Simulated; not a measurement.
Computed with an electronic-structure code, DFT PBE, scalar-relativistic, plane waves, PAW. Settings: cutoff 420 eV, Γ-centred meshes spaced at most about 0.3 Å⁻¹, and about 0.25 Å⁻¹ or finer for metals (2π included), Gaussian smearing. No spin polarisation.

Each guess is relaxed in cell and atoms at zero pressure, on a coarse mesh first where it starts far from rest and then on a converged one. The steps can't lower the symmetry of the start, but it can rise. Energies are static (0 K, no zero-point motion).

Two unrelaxed guesses for Mg₂ZnSe₂S:

A.

```
Mg Zn Se S
1.0
     4.77079    0.00000    0.00000
     0.00000    4.77079    0.00000
     0.00000    0.00000    6.64874
Mg Zn Se S
2 1 2 1
Direct
  0.50000 0.50000 0.76030
  0.50000 0.50000 0.23970
  0.00000 0.00000 0.50000
  0.00000 0.00000 0.00000
  0.50000 0.50000 0.00000
  0.50000 0.50000 0.50000
```

B.

```
Mg Zn Se S
1.0
     4.38265    0.00000    0.00000
    -2.19133    3.79549    0.00000
     0.00000    0.00000    9.10090
Mg Zn Se S
2 1 2 1
Direct
  0.33333 0.66667 0.00000
  0.66667 0.33333 0.00000
  0.00000 0.00000 0.50000
  0.00000 0.00000 0.30333
  0.00000 0.00000 0.69667
  0.00000 0.00000 0.00000
```

Question: Which guess leads to the lower structure, and by how much?

Answer: A ends lower, by 214 meV/atom. A: P4/mmm at 25.2 Å³/atom → P4/mmm at 24.7 Å³/atom; B: P6/mmm at 25.2 Å³/atom → P6/mmm at 33.2 Å³/atom. Counting S or Se atoms around Mg and Zn (for each partner element, those within 1.25 times its shortest distance or 1.15 times the sum of covalent radii, where it is the nearest in units of that sum or under 1.3; the shortest distance is added where it exceeds 1.18 times the sum of covalent radii), the end of A has Mg 2, Zn 4 from 2.7 Å and the end of B has Mg 3, Zn 2. End of A. Conventional cell: a = 3.829 Å, c = 10.116 Å. Mg is surrounded by 1 S at 2.45 Å and 1 Se at 2.60 Å; around Zn lie 4 S at 2.71 Å; Se on its first site is surrounded by 4 Se at 2.71 Å; S is surrounded by 2 Mg at 2.45 Å and 4 Zn at 2.71 Å; 1 more site not described. End of B. Conventional cell: a = 4.891 Å, c = 9.620 Å. Around Mg lie 3 Mg at 2.82 Å and 3 S at 2.82 Å; Zn is surrounded by 2 Se at 2.30 Å; Se has 1 Zn at 2.30 Å and 1 S at 2.51 Å; around S lie 2 Se at 2.51 Å and 6 Mg at 2.82 Å.

Ends held by symmetry can be saddle points. Neither end is the lowest form computed: that has space group P-3m1 (No. 164) and lies 1.00 eV/atom below the better end. Some structure types and database cells were kept out of the candidates from the start, so a known form may be missing.
